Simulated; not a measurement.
The cell below belongs to a search over invented structures; it isn't taken from experiment.

Input and command of a plane-wave DFT calculation:

```yaml
crystal:
  lattice:
    - [-2.1584762273, 2.1584762273, 4.7109383334]
    - [2.1584762273, -2.1584762273, 4.7109383334]
    - [2.1584762273, 2.1584762273, -4.7109383334]
  atoms:
    - { symbol: Ba, position: [0.0, 0.0, 0.0] }
    - { symbol: S, position: [0.3868737655, 0.3868737655, 0.0] }
    - { symbol: S, position: [0.6131262345, 0.6131262345, 0.0] }
basis:
  ecutwfc: 420
kpoints:
  mp_grid: { grid: [10, 10, 10] }
hamiltonian:
  xc: pbe
scf:
  occupations: { method: gaussian, width: 0.02 }
output:
  forces: true
  stress: true
  eigenvalues: true
relax:
  adjacent_minimum: "off"
  f_tol: 0.01
  max_steps: 80
  cell: { stress_tol: 0.05 }
```

```bash
dft run input.yaml --threads 1 --pin off --max-ram 2560MiB --backend cpu --events-out ev --progress --plain --runs-dir out
```

Processor: Arm Neoverse V1, 1 thread, on a host shared with other jobs.

Problem. How long does it run, and how much memory does it take?

Solution. About 68 s, peak memory 0.46 GiB. It solves 15 bands at 102 k points (after reduction by symmetry) with about 1777 plane waves (on the last cell), in 43 SCF iterations over 7 ionic steps.
